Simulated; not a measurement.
# Two states of NiF₂

```
Ni F
1.0
     4.71956    0.00000    0.00000
     0.00000    4.71956    0.00000
     0.00000    0.00000    3.10241
Ni F
2 4
Cartesian
  0.0000 0.0000 0.0000
  2.3598 2.3598 1.5512
  1.4347 1.4347 0.0000
  3.2848 3.2848 0.0000
  3.7945 0.9250 1.5512
  0.9250 3.7945 1.5512
```

Method: r2SCAN; PAW, plane waves to 500 eV, 5×5×8 Γ-centred mesh, fermi-dirac occupations (width 0.1 eV), atoms fixed.

State A: Ni1 up, Ni2 down (collinear spin). State B: Ni1 up, Ni2 up (collinear spin).

Task: Compare the two self-consistent states.

Result: State A is lower by 9.6 meV an atom at zero smearing.

| state | free energy (meV/atom) | largest moment in a small sphere (μB) | net moment (μB/cell) | gap on mesh (eV) | pressure (GPa) | largest force (eV/Å) |
| --- | --- | --- | --- | --- | --- | --- |
| A | 0.0 | 1.72 | 0.00 | 3.04 | -5.0 | 0.00 |
| B | 9.6 | 1.74 | 4.00 | 2.50 | -4.7 | 0.03 |

Origin: a known structure type with other elements, at an estimated volume, so it need not be a known compound. Caveats: gaps of Fe, Co and Ni magnets come out low on these datasets; an odd or shifted mesh can miss the band edges, so this level's true gap may be smaller.

Of two timed runs behind this (inputs of 6 atoms), the shorter took 68 s of wall time and the longer 1.7 min, on one thread (processor not recorded). The program was a development build.
